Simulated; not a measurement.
## Se on Ti(0001): change of the work function

Wanted: Δφ(θ) for Se/Ti(0001), starting from the fcc site.

Method: plane-wave DFT, PBE, built-in PAW.

Report form: the programs' logs are mostly left out.

### Step 1. Starting point

The cell holds 4 atoms: 4 Ti. Cell: a = 2.950 Å, b = 2.950 Å, c = 25.027 Å, α = 90.0°, β = 90.0°, γ = 60.0°. Vacuum lies along c.

### Step 2. The clean slab

The bare slab comes first, as the zero from which every change is counted. The two lowest layers are held at bulk places and the upper ones relax. The dipole correction removes the false field that a one-sided slab makes across the periodic vacuum, so each face gets a flat vacuum level of its own.

Contents of input.yaml:

```yaml
crystal:
  lattice:
    - [2.95, 0.0, 0.0]
    - [1.475, 2.5547749412, 0.0]
    - [0.0, 0.0, 25.0269]
  atoms:
    - { symbol: Ti, position: [0.6666666667, 0.6666666667, 0.3596130564] }
    - { symbol: Ti, position: [0.0, 0.0, 0.4532043521] }
    - { symbol: Ti, position: [0.6666666667, 0.6666666667, 0.5467956479] }
    - { symbol: Ti, position: [0.0, 0.0, 0.6403869436] }
kpoints:
  mp_grid: { grid: [12, 12, 1] }
hamiltonian:
  xc: pbe
scf:
  occupations: { method: fermi_dirac, width: 0.1 }
  convergence: { dr2_threshold: 1.0e-08 }
efield:
  axis: 3
  dipole_correction: true
  ramp_position: 0.97
  ramp_width: 0.06
relax:
  f_tol: 0.02
  max_steps: 60
  constraints: [{ sites: [0, 1] }]
output:
  write_potential: true
  write_density: true
  volumetric_format: npy
```

Started as:

```console
dft run input.yaml --threads 4 --pin off --max-ram 16384MiB --backend cpu --events-out ev --progress --plain --runs-dir out
```

It took 9.7 s on 4 threads of Arm Neoverse V1, shared host; peak memory 0.51 GiB.

Step by step:

```csv
step,energy less that of the first step (eV),largest force component (eV/Å)
1,0.0000,0.6136
2,-0.0393,0.4318
3,-0.0561,0.0119
```

Forces are held to the 6 operations that the run works with; a distortion that breaks them can't arise in this run.

The atoms that moved most (Å):

| atom | dx | dy | dz | length |
| --- | --- | --- | --- | --- |
| Ti4 | 0.000 | 0.000 | -0.106 | 0.106 |
| Ti3 | 0.000 | 0.000 | 0.068 | 0.068 |

The relaxed structure:

```xyz
4
Lattice="2.9500 0.0000 0.0000 1.4750 2.5548 0.0000 0.0000 0.0000 25.0269" Properties=species:S:1:pos:R:3
Ti    2.9500    1.7032    9.0000
Ti    0.0000    0.0000   11.3423
Ti    2.9500    1.7032   13.7526
Ti    0.0000    0.0000   15.9213
```

This step gave:

```
energy at zero smearing        : -9996.7499 eV
work function, upper face      : 4.373 eV
work function, lower face      : 4.423 eV
dipole along the normal        : 0.002104 e·Å
step between the vacuum levels : -0.05051 eV
```

Running mean over 2.342 Å of the planar mean; the ramp of the sawtooth is left out. The electron's electrostatic potential energy less the Fermi level by z:

| z (Å) | electron's electrostatic potential energy less the Fermi level (eV) |
| --- | --- |
| 3.5 | 4.42 |
| 4.0 | 4.42 |
| 4.5 | 4.42 |
| 5.0 | 4.40 |
| 5.5 | 4.36 |
| 6.0 | 4.24 |
| 6.5 | 3.89 |
| 7.0 | 2.89 |
| 7.5 | 0.393 |
| 8.0 | -3.13 |
| 8.5 | -5.88 |
| 9.0 | -6.74 |
| 9.5 | -6.71 |
| 10.0 | -6.59 |
| 10.5 | -6.56 |
| 11.0 | -6.58 |
| 11.5 | -6.56 |
| 12.0 | -6.38 |
| 12.5 | -6.24 |
| 13.0 | -6.32 |
| 13.5 | -6.57 |
| 14.0 | -6.94 |
| 14.5 | -7.53 |
| 15.0 | -7.68 |
| 15.5 | -7.32 |
| 16.0 | -6.81 |
| 16.5 | -5.57 |
| 17.0 | -2.61 |
| 17.5 | 0.849 |
| 18.0 | 3.07 |
| 18.5 | 3.92 |
| 19.0 | 4.22 |
| 19.5 | 4.32 |
| 20.0 | 4.36 |
| 20.5 | 4.37 |
| 21.0 | 4.37 |
| 21.5 | 4.37 |

The relaxation took 3 steps and lowered the energy by 0.056 eV; the largest force on the free atoms ends at 0.012 eV/Å.

The work function of the upper face is 4.37 eV.

### Step 3. The covered slab, k-mesh 4×4×1, coverage 0.111 ML

System of this step: Se/Ti(0001). The cell holds 37 atoms: 36 Ti and 1 Se. Its edges and angles: a = 8.850 Å, b = 8.850 Å, c = 27.249 Å, α = 90.0°, β = 90.0°, γ = 60.0°. Vacuum lies along c.

The clean slab as it ended is repeated in the plane and the adsorbate is set on one face; the cell's size fixes the coverage, and the k-mesh shrinks with it to keep the sampling density about even. Adsorbate and upper layers relax, since the dipole depends on the height.

Contents of input.yaml:

```yaml
crystal:
  lattice:
    - [8.8500000001, 0.0, 0.0]
    - [4.425, 7.6643248235, 0.0]
    - [0.0, 0.0, 27.2486425666]
  atoms:
    - { symbol: Ti, position: [0.2222222222, 0.2222222222, 0.3302916825] }
    - { symbol: Ti, position: [0.0, 0.0, 0.4162519278] }
    - { symbol: Ti, position: [0.2222222222, 0.2222222222, 0.5047078503] }
    - { symbol: Ti, position: [0.0, 0.0, 0.5842962136] }
    - { symbol: Ti, position: [0.2222222222, 0.5555555556, 0.3302916825] }
    - { symbol: Ti, position: [0.0, 0.3333333333, 0.4162519278] }
    - { symbol: Ti, position: [0.2222222222, 0.5555555556, 0.5047078503] }
    - { symbol: Ti, position: [0.0, 0.3333333333, 0.5842962136] }
[... 25 atom lines left out ...]
    - { symbol: Ti, position: [0.6666666667, 0.6666666667, 0.4162519278] }
    - { symbol: Ti, position: [0.8888888889, 0.8888888889, 0.5047078503] }
    - { symbol: Ti, position: [0.6666666667, 0.6666666667, 0.5842962136] }
    - { symbol: Se, position: [0.1111111111, 0.1111111111, 0.6697083175] }
kpoints:
  mp_grid: { grid: [4, 4, 1] }
hamiltonian:
  xc: pbe
scf:
  occupations: { method: fermi_dirac, width: 0.1 }
  convergence: { dr2_threshold: 1.0e-08 }
efield:
  axis: 3
  dipole_correction: true
  ramp_position: 0.97
  ramp_width: 0.06
relax:
  f_tol: 0.02
  max_steps: 60
  constraints:
    - { sites: [0, 1, 4, 5, 8, 9, 12, 13, 16, 17, 20, 21, 24, 25, 28, 29, 32, 33] }
output:
  write_potential: true
  write_density: true
  volumetric_format: npy
```

Run time: 16 min. Hardware: 4 threads; peak memory 8.2 GiB; 43 min of CPU time.

Step by step:

```csv
step,energy less that of the first step (eV),largest force component (eV/Å)
1,0.0000,2.7578
2,-0.5824,1.6132
3,-0.7685,0.3055
4,-0.7977,0.1439
5,-0.8023,0.0476
6,-0.8035,0.0385
7,-0.8039,0.0030
```

Forces are held to the 6 operations that the run works with; a distortion that breaks them can't arise in this run.

The atoms that moved most (Å):

| atom | dx | dy | dz | length |
| --- | --- | --- | --- | --- |
| Se37 | 0.000 | 0.000 | -0.476 | 0.476 |
| Ti4 | -0.068 | -0.039 | 0.022 | 0.081 |
| Ti8 | 0.000 | 0.078 | 0.022 | 0.081 |
| Ti16 | 0.068 | -0.039 | 0.022 | 0.081 |
| Ti35 | -0.007 | -0.004 | -0.050 | 0.051 |
| Ti31 | 0.000 | 0.009 | -0.050 | 0.051 |
| Ti23 | 0.007 | -0.004 | -0.050 | 0.051 |
| Ti32 | -0.026 | 0.015 | 0.019 | 0.035 |

The relaxed structure:

```cif
data_structure
_symmetry_space_group_name_H-M 'P 1'
_symmetry_Int_Tables_number 1
_cell_length_a 8.8500
_cell_length_b 8.8500
_cell_length_c 27.2486
_cell_angle_alpha 90.000
_cell_angle_beta 90.000
_cell_angle_gamma 60.000
_cell_volume 1848.26
loop_
_atom_site_label
_atom_site_type_symbol
_atom_site_fract_x
_atom_site_fract_y
_atom_site_fract_z
_atom_site_occupancy
Ti1 Ti 0.22222 0.22222 0.33029 1
Ti2 Ti 0.00000 0.00000 0.41625 1
Ti3 Ti 0.22206 0.22206 0.50553 1
Ti4 Ti 0.99489 0.99489 0.58509 1
Ti5 Ti 0.22222 0.55556 0.33029 1
Ti6 Ti 0.00000 0.33333 0.41625 1
Ti7 Ti 0.22121 0.55606 0.50475 1
Ti8 Ti 0.99489 0.34355 0.58509 1
Ti9 Ti 0.22222 0.88889 0.33029 1
Ti10 Ti 0.00000 0.66667 0.41625 1
Ti11 Ti 0.22206 0.88922 0.50553 1
Ti12 Ti 0.99699 0.66817 0.58341 1
Ti13 Ti 0.55556 0.22222 0.33029 1
Ti14 Ti 0.33333 0.00000 0.41625 1
Ti15 Ti 0.55606 0.22121 0.50475 1
Ti16 Ti 0.34355 0.99489 0.58509 1
Ti17 Ti 0.55556 0.55556 0.33029 1
Ti18 Ti 0.33333 0.33333 0.41625 1
Ti19 Ti 0.55606 0.55606 0.50475 1
Ti20 Ti 0.33529 0.33529 0.58498 1
Ti21 Ti 0.55556 0.88889 0.33029 1
Ti22 Ti 0.33333 0.66667 0.41625 1
Ti23 Ti 0.55667 0.88833 0.50285 1
Ti24 Ti 0.33529 0.66276 0.58498 1
Ti25 Ti 0.88889 0.22222 0.33029 1
Ti26 Ti 0.66667 0.00000 0.41625 1
Ti27 Ti 0.88922 0.22206 0.50553 1
Ti28 Ti 0.66817 0.99699 0.58341 1
Ti29 Ti 0.88889 0.55556 0.33029 1
Ti30 Ti 0.66667 0.33333 0.41625 1
Ti31 Ti 0.88833 0.55667 0.50285 1
Ti32 Ti 0.66276 0.33529 0.58498 1
Ti33 Ti 0.88889 0.88889 0.33029 1
Ti34 Ti 0.66667 0.66667 0.41625 1
Ti35 Ti 0.88833 0.88833 0.50285 1
Ti36 Ti 0.66817 0.66817 0.58341 1
Se37 Se 0.11111 0.11111 0.65224 1
```

Numbers from this step:

```
energy at zero smearing        : -95443.0659 eV
work function, upper face      : 4.510 eV
work function, lower face      : 4.419 eV
dipole along the normal        : -0.03438 e·Å
step between the vacuum levels : 0.09172 eV
```

Running mean over 2.342 Å of the planar mean; the ramp of the sawtooth is left out. Electron's electrostatic potential energy less the Fermi level against z:

```csv
z (Å),electron's electrostatic potential energy less the Fermi level (eV)
3.5,4.42
4.0,4.42
4.5,4.41
5.0,4.40
5.5,4.36
6.0,4.24
6.5,3.88
7.0,2.89
7.5,0.386
8.0,-3.13
8.5,-5.88
9.0,-6.74
9.5,-6.71
10.0,-6.59
10.5,-6.56
11.0,-6.58
11.5,-6.57
12.0,-6.41
12.5,-6.30
13.0,-6.36
13.5,-6.57
14.0,-6.90
14.5,-7.43
15.0,-7.56
15.5,-7.25
16.0,-6.89
16.5,-5.90
17.0,-3.19
17.5,0.0804
18.0,2.33
18.5,3.34
19.0,3.90
19.5,4.27
20.0,4.45
20.5,4.50
21.0,4.51
21.5,4.51
22.0,4.51
22.5,4.51
23.0,4.51
23.5,4.51
24.0,4.51
```

The relaxation took 7 steps and lowered the energy by 0.80 eV; the largest force on the free atoms ends at 0.0030 eV/Å.

The covered face has 4.51 eV, +0.14 eV against the clean one; the bare back face has moved by -0.00 eV, a measure of how thin the slab is.

### Step 4. Adsorbate added, k-mesh 6×6×1, coverage 0.25 ML

System of this step: Se/Ti(0001). The cell holds 17 atoms: 16 Ti and 1 Se. Its edges and angles: a = 5.900 Å, b = 5.900 Å, c = 27.249 Å, α = 90.0°, β = 90.0°, γ = 60.0°. Vacuum lies along c.

Another coverage, to see how the dipoles act on each other as their distance changes.

Contents of input.yaml:

```yaml
crystal:
  lattice:
    - [5.9, 0.0, 0.0]
    - [2.95, 5.1095498824, 0.0]
    - [0.0, 0.0, 27.2486425666]
  atoms:
    - { symbol: Ti, position: [0.3333333333, 0.3333333333, 0.3302916825] }
    - { symbol: Ti, position: [0.0, 0.0, 0.4162519278] }
    - { symbol: Ti, position: [0.3333333333, 0.3333333333, 0.5047078503] }
    - { symbol: Ti, position: [0.0, 0.0, 0.5842962136] }
    - { symbol: Ti, position: [0.3333333333, 0.8333333333, 0.3302916825] }
    - { symbol: Ti, position: [0.0, 0.5, 0.4162519278] }
    - { symbol: Ti, position: [0.3333333333, 0.8333333333, 0.5047078503] }
    - { symbol: Ti, position: [0.0, 0.5, 0.5842962136] }
    - { symbol: Ti, position: [0.8333333333, 0.3333333333, 0.3302916825] }
    - { symbol: Ti, position: [0.5, 0.0, 0.4162519278] }
    - { symbol: Ti, position: [0.8333333333, 0.3333333333, 0.5047078503] }
    - { symbol: Ti, position: [0.5, 0.0, 0.5842962136] }
    - { symbol: Ti, position: [0.8333333333, 0.8333333333, 0.3302916825] }
    - { symbol: Ti, position: [0.5, 0.5, 0.4162519278] }
    - { symbol: Ti, position: [0.8333333333, 0.8333333333, 0.5047078503] }
    - { symbol: Ti, position: [0.5, 0.5, 0.5842962136] }
    - { symbol: Se, position: [0.1666666667, 0.1666666667, 0.6697083175] }
kpoints:
  mp_grid: { grid: [6, 6, 1] }
hamiltonian:
  xc: pbe
scf:
  occupations: { method: fermi_dirac, width: 0.1 }
  convergence: { dr2_threshold: 1.0e-08 }
efield:
  axis: 3
  dipole_correction: true
  ramp_position: 0.97
  ramp_width: 0.06
relax:
  f_tol: 0.02
  max_steps: 60
  constraints: [{ sites: [0, 1, 4, 5, 8, 9, 12, 13] }]
output:
  dos: { projected: true, e_range: [-8, 4] }
  write_potential: true
  write_density: true
  volumetric_format: npy
  elf: true
```

Run time: 2.4 min. Hardware: 4 threads; peak memory 2.5 GiB.

Relaxation path:

| step | energy less that of the first step (eV) | largest force component (eV/Å) |
| --- | --- | --- |
| 1 | 0.0000 | 2.8489 |
| 2 | -0.5838 | 1.6661 |
| 3 | -0.7684 | 0.2547 |
| 4 | -0.7908 | 0.1153 |
| 5 | -0.7941 | 0.0251 |
| 6 | -0.7944 | 0.0016 |

The run keeps the 6 symmetry operations that it works with, so distortions that break them were not tested.

The atoms that moved most (Å):

```csv
atom,dx,dy,dz,length
Se17,0.000,0.000,-0.467,0.467
Ti15,0.000,0.000,-0.080,0.080
Ti12,0.054,-0.031,0.006,0.062
Ti4,-0.054,-0.031,0.006,0.062
Ti8,0.000,0.062,0.006,0.062
Ti16,0.000,0.000,0.055,0.055
Ti7,0.000,-0.011,0.008,0.013
Ti11,-0.009,0.005,0.008,0.013
```

Final coordinates:

```xyz
17
Lattice="5.9000 0.0000 0.0000 2.9500 5.1095 0.0000 0.0000 0.0000 27.2486" Properties=species:S:1:pos:R:3
Ti    2.9500    1.7032    9.0000
Ti    0.0000    0.0000   11.3423
Ti    2.9592    1.7085   13.7605
Ti   -0.0537   -0.0310   15.9273
Ti    4.4250    4.2580    9.0000
Ti    1.4750    2.5548   11.3423
Ti    4.4250    4.2474   13.7605
Ti    1.4750    2.6168   15.9273
Ti    5.9000    1.7032    9.0000
Ti    2.9500    0.0000   11.3423
Ti    5.8908    1.7085   13.7605
Ti    3.0037   -0.0310   15.9273
Ti    7.3750    4.2580    9.0000
Ti    4.4250    2.5548   11.3423
Ti    7.3750    4.2580   13.6729
Ti    4.4250    2.5548   15.9764
Se    1.4750    0.8516   17.7820
```

Numbers from this step:

```yaml
energy_at_zero_smearing: -45459.3292 eV
work_function_upper_face: 4.709 eV
work_function_lower_face: 4.413 eV
dipole_along_the_normal: -0.04924 e·Å
step_between_the_vacuum_levels: 0.2955 eV
```

The density of states has structure finer than the step of the table below, so its rows give means over 0.2 eV, whole bins alone (the curve runs from -8 to 0.81 eV). Peaks (eV: height): -1.23: 36.0, -0.63: 120, -0.57: 70.8, 0.12: 44.9, 0.24: 48.9, 0.42: 45.2, 0.72: 48.8.

Table of density of states by energy, zero at the Fermi level; means over each step:

energy (eV), density of states (states/eV a cell) and a bar:
```
     -6.0          0 
     -5.8          0 
     -5.6          1 #
     -5.4          1 #
     -5.2          1 #
     -5.0          1 #
     -4.8          2 #
     -4.6          3 ##
     -4.4          3 ##
     -4.2          3 ##
     -4.0          3 ##
     -3.8          5 ###
     -3.6          6 ####
     -3.4          9 ######
     -3.2          9 ######
     -3.0          7 #####
     -2.8          8 #####
     -2.6         10 #######
     -2.4         10 #######
     -2.2         16 ###########
     -2.0         14 #########
     -1.8         23 ###############
     -1.6         23 ###############
     -1.4         18 ############
     -1.2         21 ##############
     -1.0         20 #############
     -0.8         27 ##################
     -0.6         45 ##############################
     -0.4         16 ##########
     -0.2         24 ################
      0.0         34 #######################
      0.2         35 #######################
      0.4         36 ########################
      0.6         30 ####################
```

Projected DOS per atom over height of the atomic layer and energy from the Fermi level. Layers: Ti4 Ti4 Ti4 Ti4 Se from below.

Ten even steps from '_' (0.00 states/eV) to '@' (4.32 states/eV), each cell a mean:
```
++==--==__
**----==__
==::::--__
--==----__
--::::::__
::::::::..
::----::::
..::::....
......__..
________++
______..@@
________::
__________
__________
__________
__________
__________
__________
__________
__________
__________
__________
```
Columns: height of the atomic layer (Å) from 9 to 17.8 (not evenly spaced); rows upwards: energy from the Fermi level (eV) from -7.96 to 0.745.

ELF in the ca plane at fractional y = 0.000, with atoms of Ti within 0.2 Å of it. It is the smooth field of the valence electrons, not physical close to the nuclei.

Values, 9 rows by 16 columns, each cell a mean:
```
0.43 0.31 0.48 0.32 0.44 0.49 0.36 0.46 0.10 0.11 0.05 0.01 0.00 0.00 0.00 0.00
0.18 0.28 0.22 0.27 0.17 0.19 0.26 0.24 0.22 0.07 0.01 0.00 0.00 0.00 0.00 0.00
0.20 0.30 0.22 0.31 0.17 0.18 0.30 0.23 0.28 0.07 0.01 0.00 0.00 0.00 0.00 0.00
0.33 0.29 0.47 0.29 0.35 0.40 0.32 0.47 0.09 0.08 0.03 0.00 0.00 0.00 0.00 0.00
0.61 0.37 0.37 0.38 0.59 0.66 0.39 0.40 0.26 0.44 0.21 0.03 0.00 0.00 0.00 0.00
0.22 0.26 0.36 0.24 0.26 0.28 0.26 0.31 0.57 0.75 0.49 0.09 0.00 0.00 0.00 0.00
0.22 0.32 0.25 0.37 0.18 0.18 0.34 0.26 0.73 0.80 0.61 0.13 0.01 0.00 0.00 0.00
0.19 0.26 0.29 0.24 0.21 0.22 0.25 0.25 0.63 0.77 0.53 0.10 0.01 0.00 0.00 0.00
0.56 0.35 0.41 0.37 0.55 0.62 0.38 0.44 0.32 0.54 0.27 0.04 0.00 0.00 0.00 0.00
```
Columns run along c (16.0 Å, from fractional 0.33 to 0.91 of the cell), rows up along a (5.9 Å). Atoms in or near the plane, at fractional coordinates: Ti at (0.42, 0.00), Ti at (0.58, 0.99), Ti at (0.42, 0.50), Ti at (0.58, 0.51).

Electrostatic potential energy in the ca plane at fractional y = 0.000, with atoms of Ti within 0.2 Å of it. With pseudopotentials it is smooth inside the atoms' cores, unlike the true potential.

Ten even steps from '0' (-35 eV) to '9' (7 eV), each cell a mean:
```
89987200047999998500015899999999999999999999
88888521368888888731147899999999999999999999
66788876788876688876678999999999999999999999
45789988898864578988889999999999999999999999
55789887888865578887788999999999999999999999
77888744578877788753368999999999999999999999
88887300158888888510026899999999999999999999
99986200037999998400015899999999999999999999
89987200047999998510026899999999999999999999
88888521368888888742257888999999999999999999
66788876788876678887788766899999999999999999
45789988899864578988888645799999999999999999
55789887889875578888888755799999999999999999
77888744578887788864568877899999999999999999
88887300158998888620037889999999999999999999
99986200037999998400015899999999999999999999
```
Columns run along c (16.0 Å, from fractional 0.33 to 0.91 of the cell; values clipped at the 3rd and 97th percentile), rows up along a (5.9 Å). Atoms in or near the plane, at fractional coordinates: Ti at (0.42, 0.00), Ti at (0.58, 0.99), Ti at (0.42, 0.50), Ti at (0.58, 0.51).

Valence density in the ca plane at fractional y = 0.000, with atoms of Ti within 0.2 Å of it. It is the smooth field of the valence electrons, not physical close to the nuclei.

Ten steps, logarithmic in the rise over the least value, from '0' (0.00 × 1e0 e/Å³) to '9' (9.73 × 1e0 e/Å³), each cell a mean:
```
22223699852222222489973100000000000000000000
22222467532222222357752100000000000000000000
33222233322223322234321100000000000000000000
44322222222234322222221100000000000000000000
43222222222234322223221100000000000000000000
22222345422223222246531100000000000000000000
22222588742222222479863100000000000000000000
22223799962222222589973110000000000000000000
22223699852222222479973221100000000000000000
22222467532222222346643332210000000000000000
33222233222223322223323344321000000000000000
44322222222234432222223444321000000000000000
43222222222223322222223444321000000000000000
22222345422222222234433333210000000000000000
22222588742222222368853222110000000000000000
22223799962222222489973111000000000000000000
```
Columns run along c (16.0 Å, from fractional 0.33 to 0.91 of the cell), rows up along a (5.9 Å). Atoms in or near the plane, at fractional coordinates: Ti at (0.42, 0.00), Ti at (0.58, 0.99), Ti at (0.42, 0.50), Ti at (0.58, 0.51).

The relaxation took 6 steps and lowered the energy by 0.79 eV; the largest force on the free atoms ends at 0.0016 eV/Å.

By hand: a sheet of dipoles makes a step −p/(ε₀A) in the electron's potential. With e/ε₀ = 180.95 V·Å, p = -0.04924 e·Å and A = 30.15 Å², that is −180.95 × (-0.04924) / 30.15 = +0.296 eV, and the two vacuum levels of the run differ by +0.296 eV.

The covered face has 4.71 eV, +0.34 eV against the clean one; the bare back face has moved by -0.01 eV, a measure of how thin the slab is.

(Part 1 of 2 ends here.)

[Logs are printed without paths, hosts, clocks, repeated set-up lines and the standing remarks that a program may print on its own settings, such as how far it seeks lower states.]

[Hosts, paths, dates, database ids (printed as entryN), source tags and the programs' standing remarks are cut or masked in the printed files.]

[Maps of the electrostatic potential energy from the program leave out the sawtooth potential of an applied field or a dipole correction, so their vacuum need not be flat; planar profiles and work functions include it.]

[The density of states shown here was stored with 400 of the rows of the run's finer table, so its peaks can read low, often by over a quarter, or be missed, and its means over a window can be off by a tenth or more.]
